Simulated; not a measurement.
# HfS2: the cell at several levels of theory

Cell and atoms of a free-standing 1T monolayer of HfS2 are relaxed in turn with PBE, r2SCAN, PBEsol, LDA and HSE06. This is a trial cell built on a prototype, not taken from a measured structure, and it needn't be the compound's ground state.

The runs shown are made with an electronic-structure code. PAW datasets, plane waves, zero pressure. The cell comes from a prototype generator: it can be a known phase or a hypothetical one. Spin polarisation is off.

## Step 1: The system as given

In-plane lattice: a = 4.079 Å, b = 4.079 Å, γ = 120.0°; thickness between the outer nuclei 3.32 Å. Around Hf lie 6 S at 2.88 Å; around S lie 3 Hf at 2.88 Å.

As a file:

```
CELL_PARAMETERS angstrom
4.07929 0.00000 0.00000
-2.03964 3.53276 0.00000
0.00000 0.00000 18.00000
ATOMIC_POSITIONS crystal
Hf 0.00000 0.00000 0.50000
S 0.33333 0.66667 0.59209
S 0.66667 0.33333 0.40791
```
Two periodic directions, a and b.

## Step 2: Relaxing with PBE

input.yaml reads:

```yaml
crystal:
  lattice:
    - [4.07928512, 0.0, 0.0]
    - [-2.03964256, 3.5327645432, 0.0]
    - [0.0, 0.0, 18.0]
  atoms:
    - { symbol: Hf, position: [0.0, 0.0, 0.5] }
    - { symbol: S, position: [0.3333333333, 0.6666666667, 0.5920871484] }
    - { symbol: S, position: [0.6666666667, 0.3333333333, 0.4079128516] }
  periodic: [true, true, false]
kpoints:
  mp_grid: { grid: [6, 6, 1] }
hamiltonian:
  xc: pbe
scf:
  occupations: { method: fermi_dirac, width: 0.02 }
relax:
  f_tol: 0.005
  cell: {}
```

The runs that follow: Relaxation with r2SCAN; PBEsol: cell and atoms; LDA: cell and atoms; HSE06: cell and atoms.

Before running it: what results should come out? Wanted: for each run, a; area; SCF geometries.

As calculated:

| level | a (Å) | area (Å²/atom) | SCF geometries |
| --- | --- | --- | --- |
| PBE | 3.656 | 3.858 | 9 |
| r2SCAN | 3.649 | 3.844 | 5 |
| PBEsol | 3.597 | 3.736 | 5 |
| LDA | 3.565 | 3.668 | 5 |
| HSE06 | 3.652 | 3.850 | 4 |

What this shows: The first relaxation changed the area by -19.7 % from the start. The area runs from LDA (least) to PBE (most), a spread of 5.2 %, or 2.6 % in length if all axes shared it alike. The meshes differ: PBE 6×6×1, r2SCAN 12×12×1, PBEsol 12×12×1, LDA 12×12×1, HSE06 6×6×1.
